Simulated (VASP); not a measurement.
**BeSe in VASP: one cell, several levels of theory**

Aim: gap, levels, forces and stress of zincblende BeSe, under +2.0 % biaxial strain in x and y, free along z at fixed geometry. Runs: PBE, r2SCAN.

Program: VASP 6.6.1. PAW datasets, plane waves. Spin-unpolarised throughout; all numbers are computed.

## Step 1: Starting point

The cell comes from an earlier relaxation with r2SCAN in another program, then strained, with the atoms relaxed again.

The symmetry is I-4m2 (No. 119, tetragonal); a = 3.723 Å, c = 5.080 Å in the conventional setting, 17.61 Å³ an atom. Around Be lie 4 Se at 2.25 Å; around Se lie 4 Be at 2.25 Å.

As a file:

```cif
data_structure
_symmetry_space_group_name_H-M 'P 1'
_symmetry_Int_Tables_number 1
_cell_length_a 3.6583
_cell_length_b 3.6583
_cell_length_c 3.7231
_cell_angle_alpha 59.412
_cell_angle_beta 59.412
_cell_angle_gamma 61.176
_cell_volume 35.21
loop_
_atom_site_label
_atom_site_type_symbol
_atom_site_fract_x
_atom_site_fract_y
_atom_site_fract_z
_atom_site_occupancy
Be1 Be 0.00000 0.00000 0.00000 1
Se1 Se 0.25000 0.25000 0.25000 1
```

## Step 2: PBE at this geometry

Input file INCAR:

```
ENCUT = 520.000000
SIGMA = 0.020000
EDIFF = 1.00e-07
GGA = PE
PREC = Accurate
IBRION = -1
ISIF = 2
ISMEAR = -1
NBANDS = 11
NELM = 120
NSW = 0
LASPH = .TRUE.
LCHARG = .TRUE.
LELF = .TRUE.
LWAVE = .FALSE.
LREAL = .FALSE.
```

Input file KPOINTS:

```
KPOINTS created by Atomic Simulation Environment
0
Gamma
8 8 8
0 0 0
```

Input file KPOINTS_OPT:

```
special points
6
Reciprocal
0.0000000000 0.0000000000 0.0000000000 1
-0.5000000000 -0.5000000000 0.0000000000 1
-0.3750000000 -0.3750000000 0.2500000000 1
-0.3750000000 0.0000000000 0.3750000000 1
0.0000000000 0.0000000000 0.5000000000 1
-0.5000000000 -0.2500000000 0.2500000000 1
```

Input file POSCAR:

```
Be Se
 1.0000000000000000
     0.0000000000000000    2.6326560820000000    2.5401696715000002
     2.6326560820000000    0.0000000000000000    2.5401696715000002
     2.6326560820000000    2.6326560820000000    0.0000000000000000
 Be  Se
   1   1
Cartesian
  0.0000000000000000  0.0000000000000000  0.0000000000000000
  1.3163280410000000  1.3163280410000000  1.2700848357500001
```

Potentials: the recommended PBE PAW datasets, 8 valence electrons in the neutral cell.

On the command line:

```
mpirun -np 1 vasp_std
```

Standard output, without the iteration lines:

```text
POSCAR found type information on POSCAR BeSe
 POSCAR found :  2 types and       2 ions
 LDA part: xc-table for (Slater+PW92), standard interpolation
 POSCAR, INCAR and KPOINTS ok, starting setup
 FFT: planning ... GRIDC
 FFT: planning ... GRID_SOFT
 FFT: planning ... GRID
 WAVECAR not read
 entering main loop
 Start KPOINTS_OPT (optional k-point list driver)
k-point batch [1-6\6]
```

OSZICAR:

```text
N       E                     dE             d eps       ncg     rms          rms(c)
DAV:   1     0.221021489570E+02    0.22102E+02   -0.35049E+03  1298   0.604E+02
DAV:   2    -0.768464751750E+01   -0.29787E+02   -0.28697E+02  1735   0.106E+02
DAV:   3    -0.894762660029E+01   -0.12630E+01   -0.12608E+01  1659   0.230E+01
DAV:   4    -0.895349091282E+01   -0.58643E-02   -0.58637E-02  1513   0.175E+00
DAV:   5    -0.895351114711E+01   -0.20234E-04   -0.20234E-04  1640   0.107E-01    0.324E+00
DAV:   6    -0.887763999617E+01    0.75871E-01   -0.44030E-02  1492   0.107E+00    0.202E+00
DAV:   7    -0.884981021454E+01    0.27830E-01   -0.80102E-02  1560   0.146E+00    0.243E-01
DAV:   8    -0.885082780048E+01   -0.10176E-02   -0.21704E-03  1478   0.258E-01    0.740E-02
DAV:   9    -0.885107571739E+01   -0.24792E-03   -0.31319E-04  1592   0.111E-01    0.333E-02
DAV:  10    -0.885108009937E+01   -0.43820E-05   -0.14626E-05  1555   0.190E-02    0.107E-02
DAV:  11    -0.885108756300E+01   -0.74636E-05   -0.10245E-05  1523   0.186E-02    0.192E-03
DAV:  12    -0.885108761661E+01   -0.53606E-07   -0.31918E-07  1665   0.320E-03
   1 F= -.88510876E+01 E0= -.88510876E+01  d E =-.121577E-11
       N       E                     dE             ncg
DAV:   1     0.572691115930E+03   -0.14217E+04      132
DAV:   2     0.400533149225E+03   -0.17216E+03      172
DAV:   3     0.393904083846E+03   -0.66291E+01      184
DAV:   4     0.393880428102E+03   -0.23656E-01      153
DAV:   5     0.393880348995E+03   -0.79107E-04      181
DAV:   6     0.393880348586E+03   -0.40907E-06      147
DAV:   7     0.393880348583E+03   -0.34434E-08      170
```

The lines after F= are the extra pass for the points of KPOINTS_OPT, at fixed density; their E is not a total energy.

OUTCAR, selected sections:

```text
k-points           NKPTS =     59   k-points in BZ     NKDIM =     59   number of bands    NBANDS=     11

   NELECT =       8.0000    total number of electrons

   dimension x,y,z NGX =    28 NGY =   28 NGZ =   28
   dimension x,y,z NGXF=    56 NGYF=   56 NGZF=   56

  energy-cutoff  :      520.00
  volume of cell :       35.21
      direct lattice vectors                 reciprocal lattice vectors
     0.000000000  2.632656082  2.540169672    -0.189922263  0.189922263  0.196837245
     2.632656082  0.000000000  2.540169672     0.189922263 -0.189922263  0.196837245
     2.632656082  2.632656082  0.000000000     0.189922263  0.189922263 -0.196837245

 k-points in reciprocal lattice and weights: KPOINTS created by Atomic Simulation Env
   0.00000000  0.00000000  0.00000000       0.002
   0.12500000  0.00000000  0.00000000       0.016
   0.25000000  0.00000000  0.00000000       0.016
   0.37500000  0.00000000  0.00000000       0.016
   0.50000000  0.00000000  0.00000000       0.008
   0.12500000  0.12500000  0.00000000       0.004
   0.25000000  0.12500000  0.00000000       0.016
   0.37500000  0.12500000  0.00000000       0.016
[... 51 more k-points ...]

 E-fermi :   3.5802

 k-point     1 :       0.0000    0.0000    0.0000
  band No.  band energies     occupation
      1     -10.5407      2.00000
      2       2.9829      2.00000
      3       2.9829      2.00000
      4       3.1587      2.00000
      5       7.1509      0.00000
      6       8.0162      0.00000
      7       8.0855      0.00000
      8       8.0855      0.00000
      9      14.8868      0.00000
     10      15.0644      0.00000
     11      15.8055      0.00000

 k-point     2 :       0.1250    0.0000    0.0000
  band No.  band energies     occupation
      1     -10.3950      2.00000
      2       1.7672      2.00000
      3       2.7663      2.00000
      4       2.9214      2.00000
      5       7.4728      0.00000
      6       8.3674      0.00000
      7       8.4112      0.00000
      8       9.0399      0.00000
      9      14.2809      0.00000
     10      14.7747      0.00000
     11      15.1193      0.00000

 k-point     3 :       0.2500    0.0000    0.0000
  band No.  band energies     occupation
      1     -10.0004      2.00000
      2      -0.2449      2.00000
      3       2.3378      2.00000
      4       2.5590      2.00000
      5       7.3928      0.00000
      6       8.8824      0.00000
      7       8.9645      0.00000
      8      11.1565      0.00000
      9      14.1428      0.00000
     10      14.2982      0.00000
     11      15.0566      0.00000

 k-point     4 :       0.3750    0.0000    0.0000
  band No.  band energies     occupation
      1      -9.5186      2.00000
      2      -1.8281      2.00000
      3       1.9932      2.00000
      4       2.2700      2.00000
      5       7.2640      0.00000
      6       8.9349      0.00000
      7       9.1852      0.00000
      8      12.6694      0.00000
      9      15.0495      0.00000
     10      15.5275      0.00000
     11      15.5721      0.00000

 k-point     5 :       0.5000    0.0000    0.0000
  band No.  band energies     occupation
      1      -9.2796      2.00000
      2      -2.4482      2.00000
      3       1.8672      2.00000
      4       2.1648      2.00000
      5       7.2108      0.00000
      6       8.8732      0.00000
      7       9.1796      0.00000
      8      12.9638      0.00000
      9      16.2185      0.00000
     10      17.0698      0.00000
     11      17.3765      0.00000

 k-point     6 :       0.1250    0.1250    0.0000
  band No.  band energies     occupation
      1     -10.3364      2.00000
      2       2.0311      2.00000
      3       2.3823      2.00000
      4       2.3823      2.00000
      5       7.4732      0.00000
      6       8.5130      0.00000
      7       8.9976      0.00000
      8       8.9976      0.00000
      9      13.5507      0.00000
     10      15.3997      0.00000
     11      15.7587      0.00000

 k-point     7 :       0.2500    0.1250    0.0000
  band No.  band energies     occupation
      1     -10.0152      2.00000
      2       0.3385      2.00000
      3       1.8990      2.00000
      4       2.2052      2.00000
      5       7.4837      0.00000
      6       8.7906      0.00000
      7       9.7183      0.00000
      8      10.2424      0.00000
      9      13.2743      0.00000
     10      15.4218      0.00000
     11      16.1564      0.00000

[... the tables of k-points 8 to 59 left out ...]

  Total       -0.3879525     -0.3879525      0.1833687      0.0000000      0.0000000      0.0000000
  in kB      -17.6525806    -17.6525806      8.3436275      0.0000000      0.0000000      0.0000000
  external PRESSURE =      -8.9871779 kB  Pullay stress =       0.0000000 kB

 POSITION                                       TOTAL-FORCE (eV/Angst)
 -----------------------------------------------------------------------------------
      0.00000      0.00000      0.00000         0.000000      0.000000     -0.000000
      1.31633      1.31633      1.27008        -0.000000     -0.000000      0.000000
 -----------------------------------------------------------------------------------
    total drift:                                0.000000      0.000000      0.000000

  FREE ENERGIE OF THE ION-ELECTRON SYSTEM (eV)
  ---------------------------------------------------
  free  energy   TOTEN  =        -8.8510876166 eV

  energy  without entropy=       -8.8510876166  energy(sigma->0) =       -8.85108762
```

Wall time 15 s (1 MPI rank of Intel Xeon Platinum 8488C, shared host); peak memory 0.17 GiB.

The levels at the points of KPOINTS_OPT are read from vasprun.xml.

Levels at the named points, in eV from the top of band v (v: the last filled band by count, c: the next):

```tsv
point	v−1	v	c	c+1
Γ	-0.18	0.00	3.99	4.86
X	-2.82	-2.82	2.43	3.88
U	-3.96	-2.40	3.47	6.33
K	-3.94	-2.14	3.77	6.80
L	-1.29	-0.99	4.05	5.71
W	-3.73	-3.24	5.83	6.77
```

Gap with PBE: 2.43 eV, valence top at Γ, conduction bottom at X. Least direct gap: 3.99 eV. The pressure is -0.90 GPa; the forces vanish within 0.01 eV/Å.

Axes a, b and c in the maps are those of this run's conventional cell (a, b, c = 3.723, 3.723, 5.080 Å).

Density in a lattice plane of the grid's cell (edges 3.72 and 5.08 Å, at 0.000 of the third edge), which holds Be and Se.

Ten even steps from ' ' (-0.34 e/Å³) to '@' (0.89 e/Å³):
```
----==++++++**************++++++==--
====++++**##%%%%@@@@@@%%%%##**++++==
====++++##%%@@@@@@%%@@@@@@%%##++++==
======++##@@@@%%++--++%%@@@@##++====
----==++##%%@@**::  ::**@@%%##++==--
----====**%%@@%%++--++%%@@%%**====--
------==++**%%@@%%%%%%@@%%**++==----
--------==++**%%%%@@%%%%**++==------
----------==++++******++++==--------
::------------==========------------
------------------------------------
------------------------------------
------------------------------------
--------------::::::::::------------
--------------::::::::::------------
==--------------::::::--------------
======--------------------------====
======--------------------------====
----======------------------======--
----==============================--
```
Columns run along the first of these edges and rows up along the second, over one cell in 18 and 20 even steps from the bottom left corner. Atoms in the plane (fractional): Be at (0.00, 0.00), Se at (0.50, 0.75).

ELF in the same plane.

Ten even steps from ' ' (0.00) to '@' (0.92):
```
    --##%%@@@@@@%%%%%%@@@@@@%%##--  
..::**@@@@@@@@@@@@@@@@@@@@@@@@@@**::
::==##@@@@@@@@@@%%%%%%@@@@@@@@@@##==
--==##@@@@@@@@%%**++**%%@@@@@@@@##==
::--**%%@@@@%%##==--==##%%@@@@%%**--
..::==##%%%%%%##**++**##%%%%%%##==::
  ..--++##%%%%%%%%%%%%%%%%%%##++--..
    ..--**##%%%%@@@@@@%%%%##**--..  
      ..--++##%%%%%%%%%%##++--..    
        ..--++**######**++--..      
          ..::--======--::..        
              ..........            
                                    
......                          ....
::::....                      ....::
::::::....                  ....::::
::::::::....              ....::::::
....................................
      ..----==============----..    
    ..--++##################++--..  
```
Columns run along the first of these edges and rows up along the second, over one cell in 18 and 20 even steps from the bottom left corner. Atoms in the plane (fractional): Be at (0.00, 0.00), Se at (0.50, 0.75).

Both are smooth fields of the valence electrons: close to the nuclei they are not physical.

The highest ELF values outside the cores: 0.92 on the Se–Be line, 1.1 Å from Se.

## Step 3: Single point with r2SCAN

Input file INCAR:

```
ENCUT = 520.000000
SIGMA = 0.010000
EDIFF = 1.00e-07
ALGO = Normal
METAGGA = R2SCAN
PREC = Accurate
IBRION = -1
ISIF = 2
ISMEAR = 0
NBANDS = 11
NELM = 120
NSW = 0
LASPH = .TRUE.
LCHARG = .FALSE.
LWAVE = .FALSE.
LREAL = .FALSE.
```

KPOINTS is that of step 2.

KPOINTS_OPT is that of step 2.

POSCAR is that of step 2.

On the command line:

```
mpirun -np 1 vasp_std
```

Standard output, without the iteration lines:

```text
POSCAR found type information on POSCAR BeSe
 POSCAR found :  2 types and       2 ions
 -----------------------------------------------------------------------------
|                                                                             |
|                                                                             |
|     You enforced a specific xc type in the INCAR file but a different       |
|     I HOPE YOU KNOW WHAT YOU ARE DOING!                                     |
|                                                                             |
 -----------------------------------------------------------------------------

 LDA part: xc-table for (None), standard interpolation
 POSCAR, INCAR and KPOINTS ok, starting setup
 FFT: planning ... GRIDC
 FFT: planning ... GRID_SOFT
 FFT: planning ... GRID
 WAVECAR not read
 entering main loop
 Start KPOINTS_OPT (optional k-point list driver)
k-point batch [1-6\6]
```

OSZICAR:

```text
N       E                     dE             d eps       ncg     rms          rms(c)
DAV:   1     0.106788549214E+02    0.10679E+02   -0.36224E+03  1298   0.622E+02
DAV:   2    -0.204671211099E+02   -0.31146E+02   -0.30016E+02  1729   0.110E+02
DAV:   3    -0.217971981992E+02   -0.13301E+01   -0.13278E+01  1650   0.241E+01
DAV:   4    -0.218029990420E+02   -0.58008E-02   -0.58003E-02  1552   0.176E+00
DAV:   5    -0.218030177301E+02   -0.18688E-04   -0.18688E-04  1620   0.104E-01    0.362E+00
DAV:   6    -0.205075361334E+02    0.12955E+01   -0.27144E-01  1382   0.328E+00    0.255E+00
DAV:   7    -0.205155828650E+02   -0.80467E-02   -0.10526E-01  1566   0.226E+00    0.362E-01
DAV:   8    -0.205174520362E+02   -0.18692E-02   -0.30686E-03  1764   0.391E-01    0.129E-01
DAV:   9    -0.205180221533E+02   -0.57012E-03   -0.76526E-04  1516   0.206E-01    0.584E-02
DAV:  10    -0.205180172250E+02    0.49283E-05   -0.38758E-05  1605   0.450E-02    0.180E-02
DAV:  11    -0.205180176003E+02   -0.37535E-06   -0.68307E-06  1515   0.117E-02    0.609E-03
DAV:  12    -0.205180180848E+02   -0.48445E-06   -0.39311E-07  1549   0.465E-03    0.626E-04
DAV:  13    -0.205180181171E+02   -0.32288E-07   -0.45354E-08   936   0.118E-03
   1 F= -.20518018E+02 E0= -.20518018E+02  d E =-.106594E-87
       N       E                     dE             ncg
DAV:   1     0.562719359268E+03   -0.14317E+04      132
DAV:   2     0.380827080919E+03   -0.18189E+03      169
DAV:   3     0.374150796145E+03   -0.66763E+01      192
DAV:   4     0.374128556823E+03   -0.22239E-01      159
DAV:   5     0.374128483637E+03   -0.73186E-04      167
DAV:   6     0.374128483253E+03   -0.38344E-06      167
DAV:   7     0.374128483251E+03   -0.25797E-08      150
```

From OUTCAR:

```text
k-points           NKPTS =     59   k-points in BZ     NKDIM =     59   number of bands    NBANDS=     11

   NELECT =       8.0000    total number of electrons

   dimension x,y,z NGX =    28 NGY =   28 NGZ =   28
   dimension x,y,z NGXF=    56 NGYF=   56 NGZF=   56

  energy-cutoff  :      520.00
  volume of cell :       35.21
      direct lattice vectors                 reciprocal lattice vectors
     0.000000000  2.632656082  2.540169672    -0.189922263  0.189922263  0.196837245
     2.632656082  0.000000000  2.540169672     0.189922263 -0.189922263  0.196837245
     2.632656082  2.632656082  0.000000000     0.189922263  0.189922263 -0.196837245

 k-points in reciprocal lattice and weights: KPOINTS created by Atomic Simulation Env
   0.00000000  0.00000000  0.00000000       0.002
   0.12500000  0.00000000  0.00000000       0.016
   0.25000000  0.00000000  0.00000000       0.016
   0.37500000  0.00000000  0.00000000       0.016
   0.50000000  0.00000000  0.00000000       0.008
   0.12500000  0.12500000  0.00000000       0.004
   0.25000000  0.12500000  0.00000000       0.016
   0.37500000  0.12500000  0.00000000       0.016
[... 51 more k-points ...]

 E-fermi :   3.0544

 k-point     1 :       0.0000    0.0000    0.0000
  band No.  band energies     occupation
      1     -11.3119      2.00000
      2       2.7338      2.00000
      3       2.7338      2.00000
      4       2.9162      2.00000
      5       7.6444      0.00000
      6       8.3623      0.00000
      7       8.4209      0.00000
      8       8.4209      0.00000
      9      15.4398      0.00000
     10      15.5781      0.00000
     11      16.2020      0.00000

 k-point     2 :       0.1250    0.0000    0.0000
  band No.  band energies     occupation
      1     -11.1583      2.00000
      2       1.5260      2.00000
      3       2.5160      2.00000
      4       2.6778      2.00000
      5       7.9023      0.00000
      6       8.7241      0.00000
      7       8.7583      0.00000
      8       9.4352      0.00000
      9      14.6801      0.00000
     10      15.2039      0.00000
     11      15.8312      0.00000

 k-point     3 :       0.2500    0.0000    0.0000
  band No.  band energies     occupation
      1     -10.7423      2.00000
      2      -0.5463      2.00000
      3       2.0797      2.00000
      4       2.3113      2.00000
      5       7.7795      0.00000
      6       9.2403      0.00000
      7       9.3400      0.00000
      8      11.6558      0.00000
      9      14.5671      0.00000
     10      14.7314      0.00000
     11      15.7248      0.00000

 k-point     4 :       0.3750    0.0000    0.0000
  band No.  band energies     occupation
      1     -10.2339      2.00000
      2      -2.1971      2.00000
      3       1.7250      2.00000
      4       2.0156      2.00000
      5       7.6299      0.00000
      6       9.2738      0.00000
      7       9.5505      0.00000
      8      13.2189      0.00000
      9      15.6498      0.00000
     10      16.0588      0.00000
     11      16.1679      0.00000

 k-point     5 :       0.5000    0.0000    0.0000
  band No.  band energies     occupation
      1      -9.9815      2.00000
      2      -2.8462      2.00000
      3       1.5947      2.00000
      4       1.9074      2.00000
      5       7.5696      0.00000
      6       9.2006      0.00000
      7       9.5343      0.00000
      8      13.5042      0.00000
      9      16.9302      0.00000
     10      17.7151      0.00000
     11      17.9623      0.00000

 k-point     6 :       0.1250    0.1250    0.0000
  band No.  band energies     occupation
      1     -11.0965      2.00000
      2       1.8066      2.00000
      3       2.1292      2.00000
      4       2.1292      2.00000
      5       7.8314      0.00000
      6       8.9446      0.00000
      7       9.3661      0.00000
      8       9.3661      0.00000
      9      13.9897      0.00000
     10      15.7924      0.00000
     11      16.4696      0.00000

 k-point     7 :       0.2500    0.1250    0.0000
  band No.  band energies     occupation
      1     -10.7577      2.00000
      2       0.0584      2.00000
      3       1.6347      2.00000
      4       1.9576      2.00000
      5       7.8266      0.00000
      6       9.1953      0.00000
      7      10.1179      0.00000
      8      10.6459      0.00000
      9      13.7612      0.00000
     10      15.8662      0.00000
     11      16.8890      0.00000

[... the tables of k-points 8 to 59 left out ...]

  Total       -0.5453442     -0.5453442      0.0458329      0.0000000     -0.0000000      0.0000000
  in kB      -24.8142026    -24.8142026      2.0854844      0.0000000     -0.0000000      0.0000000
  external PRESSURE =     -15.8476403 kB  Pullay stress =       0.0000000 kB

 POSITION                                       TOTAL-FORCE (eV/Angst)
 -----------------------------------------------------------------------------------
      0.00000      0.00000      0.00000        -0.000000     -0.000000      0.000000
      1.31633      1.31633      1.27008         0.000000      0.000000     -0.000000
 -----------------------------------------------------------------------------------
    total drift:                                0.000000      0.000000      0.000000

  FREE ENERGIE OF THE ION-ELECTRON SYSTEM (eV)
  ---------------------------------------------------
  free  energy   TOTEN  =       -20.5180181171 eV

  energy  without entropy=      -20.5180181171  energy(sigma->0) =      -20.51801812
```

Wall time 56 s (1 MPI rank of Intel Xeon Platinum 8488C, shared host); peak memory 0.19 GiB.

The levels at the points of KPOINTS_OPT are read from vasprun.xml.

Band energies at the special points (eV, zero at the top of v, the last band that the electrons fill by count):

```tsv
point	v−1	v	c	c+1
Γ	-0.18	0.00	4.73	5.45
X	-2.90	-2.90	2.90	4.33
U	-4.05	-2.46	3.96	6.90
K	-4.03	-2.19	4.27	7.39
L	-1.32	-1.01	4.65	6.28
W	-3.82	-3.29	6.32	7.56
```

r2SCAN gives an indirect gap of 2.90 eV, from Γ to X; the least direct gap is 4.73 eV. The pressure is -1.58 GPa; the forces vanish within 0.01 eV/Å.

## Step 4: Summary

```
 level  gap (eV)  pressure (GPa)
   PBE      2.43           -0.90
r2SCAN      2.90           -1.58
```

What this shows: The gap spans 2.43 eV (PBE) to 2.90 eV (r2SCAN). At this one volume the pressure spans -1.6 GPa (r2SCAN) to -0.9 GPa (PBE): PBE wants the largest cell and r2SCAN the smallest.
